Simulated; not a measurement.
# Structures of TaPtCl: which is lowest?

Plane-wave DFT with scalar-relativistic PAW potentials, cutoff 420 eV, Γ-centred meshes chosen by cell and gap, Gaussian smearing with energies taken to zero width. Every cell was relaxed (cell and atoms) in a run of its own, within the symmetry of its start. Functional: PBE.

Relaxed structures (starts from databases or built by putting these elements on another compound's sites):
A. P4/nmm, 6 atoms in the computed cell, a = 3.771 Å, c = 7.281 Å; sites (symmetry × multiplicity) Ta 4mm × 2, Pt 4mm × 2, Cl -4m2 × 2; start: built
B. P4/nmm, 6 atoms in the computed cell, a = 3.834 Å, c = 7.615 Å; sites (symmetry × multiplicity) Ta 4mm × 2, Pt -4m2 × 2, Cl 4mm × 2; start: built

Q: Rank them by energy. Could pressure change the order?

A:
| structure | group | E − E(lowest) (meV/atom) | V (Å³/atom) | gap on mesh (eV) |
| --- | --- | --- | --- | --- |
| B | P4/nmm | 0.0 | 18.65 | 0.00 |
| A | P4/nmm | 88 | 17.26 | 0.00 |

B is lowest, 88 meV/atom under A. A is denser by 1.40 Å³/atom, so pressure favours it: ΔE/ΔV, with ΔE in eV and 1 eV/Å³ = 160.2 GPa, gives about 10 GPa for equal enthalpy if both cells were rigid, a rough figure since the two compress differently. Other structures may lie lower than all of these, and vibrations aren't counted.

Spin-orbit coupling is left out, which matters for the bands of heavy elements.

Time and hardware: of two timed runs behind this (PBE cell relaxation; inputs of 6 atoms), the shorter took 67 s of wall time and the longer 3.1 min, on one thread of Arm Neoverse V1. Launch command: `dft run input.yaml --threads 1 --pin off --max-ram 2560MiB --backend cpu --events-out ev --progress --plain --runs-dir out`. The hosts were shared with other jobs. The program was a development build.
